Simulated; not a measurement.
Theory: DFT PBE, scalar-relativistic, plane waves, PAW. All cells share a 420 eV cutoff and Γ-centred k meshes spaced at most about 0.3 Å⁻¹ (about 0.25 or finer for metals, 2π included). No spin polarisation.

Each guess is relaxed in cell and atoms at zero pressure, on a coarse mesh first where it starts far from rest and then on a converged one. The steps can't lower the symmetry of the start, but it can rise. Energies are static (0 K, no zero-point motion).

Two unrelaxed guesses for LaNb2N3:

A.

Space group P6/mmm (No. 191). a = 5.661 Å, b = 5.661 Å, c = 3.287 Å, α = 90.00°, β = 90.00°, γ = 120.00°
```json
{"atom": "La", "site": "1b", "symmetry": "6/mmm", "x": "0.0000", "y": "0.0000", "z": "0.5000"}
{"atom": "Nb", "site": "2d", "symmetry": "-6m2", "x": "0.3333", "y": "0.6667", "z": "0.5000"}
{"atom": "N", "site": "3f", "symmetry": "mmm", "x": "0.0000", "y": "0.5000", "z": "0.0000"}
```

B.

Space group Cmmm (No. 65). a = 5.251 Å, b = 8.818 Å, c = 4.074 Å, α = 90.00°, β = 90.00°, γ = 90.00°
| atom | site | symmetry | x | y | z |
| --- | --- | --- | --- | --- | --- |
| La | 2a | mmm | 0.0000 | 0.0000 | 0.0000 |
| Nb | 4f | ..2/m | 0.2500 | 0.7500 | 0.5000 |
| N | 4i | m2m | 0.5000 | 0.8389 | 0.0000 |
| N | 2c | mmm | 0.5000 | 0.0000 | 0.5000 |

Question: Do they relax into the same structure? If not, which is lower?

Answer: No. A ends lower, by 0.46 eV/atom. A: P6/mmm at 15.2 Å³/atom → P6/mmm at 13.4 Å³/atom; B: Cmmm at 15.7 Å³/atom → Cmmm at 15.3 Å³/atom. Counting N atoms around La and Nb (those within 1.25 times the shortest such distance or 1.15 times the sum of covalent radii; a plus sign parts nearer from farther groups), the end of A has La 12, Nb 6 and the end of B has La 2+4, Nb 4. End of A. Conventional cell: a = 5.654 Å, c = 2.893 Å. La is surrounded by 2 La at 2.89 Å, 12 N at 3.18 Å and 6 Nb at 3.26 Å; Nb has 6 N at 2.18 Å, 2 Nb at 2.89 Å, 3 Nb at 3.26 Å and 3 La at 3.26 Å; N is surrounded by 4 Nb at 2.18 Å, 6 N at 2.83–2.89 Å and 4 La at 3.18 Å. End of B. Conventional cell: a = 5.504 Å, b = 10.427 Å, c = 3.195 Å. La is surrounded by 2 N at 2.49 Å, 4 N at 3.18 Å, 2 La at 3.19 Å and 8 Nb at 3.35 Å; around Nb lie 4 N at 2.11 Å, 2 Nb at 2.75 Å, 2 N at 2.95 Å, 2 Nb at 3.19 Å and 4 La at 3.35 Å; N on a site of symmetry m2m is surrounded by 4 Nb at 2.11 Å, 1 La at 2.49 Å, 2 N at 2.76 Å and 4 N at 3.16–3.19 Å; 1 more site not described.

Ends held by symmetry can be saddle points.
